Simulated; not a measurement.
Input

```yaml
crystal:
  lattice:
    - [-2.8664103017, 2.8647418356, 1.1902356035]
    - [2.8647418356, -2.8664103017, 1.1902356035]
    - [1.4925307247, 1.4925307247, -1.1932914023]
  atoms:
    - { symbol: Ni, position: [0.9999529381, 4.70619e-05, 1.0], spin: 0.597, spin_axis: [0, 0, 1] }
    - { symbol: Ni, position: [0.7500470619, 0.2499529381, 0.5], spin: 0.597, spin_axis: [0, 0, 1] }
hamiltonian:
  xc: lda
  pseudopotentials:
    kind: paw_fr
    paw:
      Ni: "pseudopotentials/Ni.paw"
basis:
  ecutwfc: 420
  fft_grid_basis: typed
kpoints:
  mp_grid: { grid: [15, 15, 15], shift: [0, 0, 0] }
magnetization:
  noncollinear: true
  spin_orbit: true
scf:
  occupations: { method: fermi_dirac, width: 0.05 }
```

Output

```
Warning: the record states the generating functional pbe (its physics header spells it `PBE`), which answers neither for hamiltonian.xc's functional nor for the lda family's — results may be inconsistent (PPs are generated against a specific XC)
Engine: dft, x86_64-unknown-linux-gnu
Pseudopotentials: kind: paw_fr
Pseudopotential: Ni, paw_fr, valence charge 18, recommended cutoff 420 eV (normal) 
Functional definition: SPW92
  exchange = slater_x
  correlation = pw_c
Crystal: 2 atoms, lattice volume = 20.351 Å³
Basis set: ecut = 420 eV, 369 PW (Γ)
Bands: 44, of which v1, the nominal top of the filled ones, is band 36 counted from 1 (35 counted from 0)
Symmetry: 2 space group operations + 2 with time reversal
Magnetic group: BNS 15.89 (UNI 96), of the structure as read, at distance tolerance 2.7e-5 Å
k-points: 904 of 3375 (time reversal used)
Projection manifold: j_resolved (fully-relativistic pseudo-atomic orbitals)
Non-local potential: Ni, projectors of the file, l = 0: 3, l = 1: 4, l = 2: 6, l = 3: 2
PAW form: soft (Blöchl's): semilocal exchange-correlation on the pseudo side does not see the compensation charge
PAW frozen core: Ni, regenerated for the run's functional, and the local potential with it (the file was generated under x = pbe(κ = 0.804, μ = 0.2195149727645171), c = pbe(β = 0.06672455060314922))
PAW one-centre angular grid: Ni, 590 points (default); XC on 64 Gauss nodes
Initial density: superposition of atomic densities (chi_scale 0.1, normalization cell)
Starting moments: Σ|m| = 1.194 μB on 2 of 2 sites
Initial wavefunctions: pseudopotential atomic-orbital guess
Functional: x = slater, c = lda
iter 1 solved again at ethr=5.51e-5 eV; its pass at ethr=3.10e-3 eV (dr2=1.98e-2 eV) is discarded
SCF iter   1: F=—  HF=-11547.166204 eV  |F-HF|=—  |Δ(HF+E_count)|=         —  Δρ=2.58e-2  dr2=2.09e-2  dr2_m=3.10e-2  ethr=5.51e-5  |M|=1.11e0 ∫|m|=1.15e0 μB  |m|>n=0.0e0 m-floor=0.0e0 τ_xc=0.0e0  β_m=1.00  ⟨swp⟩=2.1  Hψ=263080  notcnv=0
SCF iter   2: F=—  HF=-11547.161174 eV  |F-HF|=—  |Δ(HF+E_count)|=   5.03e-3  Δρ=1.70e-2  dr2=1.95e-2  dr2_m=1.37e-3  ethr=5.51e-5  |M|=1.10e0 ∫|m|=1.18e0 μB  |m|>n=0.0e0 m-floor=0.0e0 τ_xc=3.1e-21  β_m=1.00  ⟨swp⟩=2.1  Hψ=80267  notcnv=0  defer=8
SCF iter   3: F=—  HF=-11547.166575 eV  |F-HF|=—  |Δ(HF+E_count)|=   5.40e-3  Δρ=1.03e-2  dr2=6.17e-3  dr2_m=6.60e-4  ethr=5.42e-5  |M|=1.11e0 ∫|m|=1.20e0 μB  |m|>n=0.0e0 m-floor=0.0e0 τ_xc=5.5e-21  β_m=1.00  ⟨swp⟩=2.0  Hψ=48502  notcnv=0  defer=369
SCF iter   4: F=—  HF=-11547.172623 eV  |F-HF|=—  |Δ(HF+E_count)|=   6.05e-3  Δρ=3.23e-3  dr2=1.01e-3  dr2_m=1.84e-4  ethr=1.71e-5  |M|=1.12e0 ∫|m|=1.21e0 μB  |m|>n=0.0e0 m-floor=0.0e0 τ_xc=7.4e-21  β_m=1.00  ⟨swp⟩=2.0  Hψ=78913  notcnv=0  defer=376
SCF iter   5: F=—  HF=-11547.175750 eV  |F-HF|=—  |Δ(HF+E_count)|=   3.13e-3  Δρ=2.09e-3  dr2=1.63e-4  dr2_m=2.05e-4  ethr=2.80e-6  |M|=1.13e0 ∫|m|=1.23e0 μB  |m|>n=0.0e0 m-floor=0.0e0 τ_xc=8.7e-21  β_m=1.00  ⟨swp⟩=1.1  Hψ=39860  notcnv=0  defer=376
SCF iter   6: F=—  HF=-11547.177384 eV  |F-HF|=—  |Δ(HF+E_count)|=   1.63e-3  Δρ=1.61e-3  dr2=1.17e-4  dr2_m=1.21e-4  ethr=4.53e-7  |M|=1.14e0 ∫|m|=1.24e0 μB  |m|>n=0.0e0 m-floor=0.0e0 τ_xc=9.7e-21  β_m=1.00  ⟨swp⟩=1.6  Hψ=51956  notcnv=0  defer=376
SCF iter   7: F=—  HF=-11547.178467 eV  |F-HF|=—  |Δ(HF+E_count)|=   1.08e-3  Δρ=1.30e-3  dr2=2.49e-5  dr2_m=7.88e-5  ethr=3.26e-7  |M|=1.14e0 ∫|m|=1.24e0 μB  |m|>n=0.0e0 m-floor=0.0e0 τ_xc=1.0e-20  β_m=1.00  ⟨swp⟩=2.4  Hψ=68641  notcnv=0  defer=376
SCF iter   8: F=—  HF=-11547.179147 eV  |F-HF|=—  |Δ(HF+E_count)|=   6.80e-4  Δρ=1.09e-3  dr2=2.87e-7  dr2_m=5.54e-5  ethr=6.91e-8  |M|=1.15e0 ∫|m|=1.25e0 μB  |m|>n=0.0e0 m-floor=0.0e0 τ_xc=1.1e-20  β_m=1.00  ⟨swp⟩=2.0  Hψ=71472  notcnv=0  defer=376
SCF iter   9: F=—  HF=-11547.179578 eV  |F-HF|=—  |Δ(HF+E_count)|=   4.30e-4  Δρ=8.75e-4  dr2=9.16e-7  dr2_m=3.58e-5  ethr=2.78e-10  |M|=1.15e0 ∫|m|=1.25e0 μB  |m|>n=0.0e0 m-floor=0.0e0 τ_xc=1.1e-20  β_m=1.00  ⟨swp⟩=4.1  Hψ=141974  notcnv=0
SCF iter  10: F=—  HF=-11547.179861 eV  |F-HF|=—  |Δ(HF+E_count)|=   2.84e-4  Δρ=7.14e-4  dr2=8.16e-7  dr2_m=2.38e-5  ethr=7.98e-10  |M|=1.16e0 ∫|m|=1.26e0 μB  |m|>n=0.0e0 m-floor=0.0e0 τ_xc=1.1e-20  β_m=0.30  ⟨swp⟩=3.1  Hψ=87409  notcnv=0  defer=382
Mixer restart at iter 10: flushing history
spin-set hold released at iteration 10 (site moments contracting): the magnetisation degrees of freedom join the quasi-Newton model from the next iteration; the mixer history was flushed
SCF iter  11: F=—  HF=-11547.180107 eV  |F-HF|=—  |Δ(HF+E_count)|=   2.45e-4  Δρ=1.04e-3  dr2=2.17e-7  dr2_m=5.04e-5  ethr=7.98e-10  |M|=1.16e0 ∫|m|=1.26e0 μB  |m|>n=0.0e0 m-floor=0.0e0 τ_xc=1.2e-20  β_m=0.48  ⟨swp⟩=3.0  Hψ=86016  notcnv=0  defer=382
SCF iter  12: F=—  HF=-11547.180393 eV  |F-HF|=—  |Δ(HF+E_count)|=   2.86e-4  Δρ=1.06e-3  dr2=9.04e-6  dr2_m=5.26e-5  ethr=2.78e-10  |M|=1.17e0 ∫|m|=1.27e0 μB  |m|>n=0.0e0 m-floor=0.0e0 τ_xc=1.2e-20  β_m=0.82  ⟨swp⟩=4.5  Hψ=150924  notcnv=0
SCF iter  13: F=—  HF=-11547.180493 eV  |F-HF|=—  |Δ(HF+E_count)|=   1.00e-4  Δρ=1.92e-3  dr2=3.96e-4  dr2_m=7.94e-7  ethr=6.04e-10  |M|=1.17e0 ∫|m|=1.28e0 μB  |m|>n=0.0e0 m-floor=0.0e0 τ_xc=1.3e-20  β_m=0.53  ⟨swp⟩=3.9  Hψ=117406  notcnv=0  defer=410  recentre
SCF iter  14: F=—  HF=-11547.180405 eV  |F-HF|=—  |Δ(HF+E_count)|=   8.79e-5  Δρ=2.72e-5  dr2=3.31e-9  dr2_m=3.51e-8  ethr=2.78e-10  |M|=1.17e0 ∫|m|=1.28e0 μB  |m|>n=0.0e0 m-floor=0.0e0 τ_xc=1.3e-20  β_m=0.75  ⟨swp⟩=2.1  Hψ=183010  notcnv=0
SCF iter  15: F=-11547.180405 eV  HF=-11547.180405 eV  |F-HF|=2.01e-9  |Δ(HF+E_count)|=   1.84e-8  Δρ=7.67e-6  dr2=3.41e-10  dr2_m=3.17e-9  ethr=9.20e-12  |M|=1.17e0 ∫|m|=1.28e0 μB  |m|>n=0.0e0 m-floor=0.0e0 τ_xc=1.3e-20  ⟨swp⟩=3.0  Hψ=107728  notcnv=0
SCF 1 converged in 15 iterations: F = -11547.180405 eV  dr2 = 3.41e-10
SCF converged after 15 iterations
Magnetization: |M| = 1.1698 μB,  M = (+0.0001, +0.0001, +1.1698) μB
Absolute magnetization: 1.2797 μB (∫|m|, with the PAW one-centre terms)
  site 0: m = (+0.0000, +0.0000, +0.6100) μB, |m| = 0.6100 μB  (R = 0.97 Å)
  site 1: m = (+0.0000, +0.0000, +0.6100) μB, |m| = 0.6100 μB  (R = 0.97 Å)
Free energy (F): -11547.180405 eV
Harris-Foulkes:  -11547.180405 eV  (|F-HF|=2.01e-9)
Internal energy: -11547.151588 eV  (E = F + TS)
E sigma→0 (E₀):  -11547.165997 eV
Entropy (-TS):   -0.028817 eV (-14.409 meV/atom)
Fermi energy:    19.272923 eV
--- Per-component energies (eV) ---
  E_band       = -524.837216
  E_kinetic    = 568.952812
  E_local      = -6672.732526  (includes V_loc(G=0)·N_el)
  E_nonlocal   = 1276.105633
  E_hartree    = 2786.140627
  E_xc         = -170.593795
  E_vxc        = -220.865071  (∫ρ·V_xc dr)
  E_paw        = -3125.355580  (= ΣΔE_a)
  E_vpaw       = -1048.579578  (= ΣTr[D̂ρ^β])
  E_aug_tail   = 0.000981  (compensation charges beyond the density's cutoff)
  E_ewald      = -6210.542541
  E_core_change = 0.872800  (= ΣΔE_core)
  E_smearing   = -0.028817  (= −TS)
  E_closure    = 0.000000  (closes the sum)
  Σ components = -11547.180405   (vs F -11547.180405, Δ=0.00e0)
```

Run time: the run behind this (2 atoms in its input) needed 3 min (wall time) on 2 threads (processor not recorded). The program was a development build.
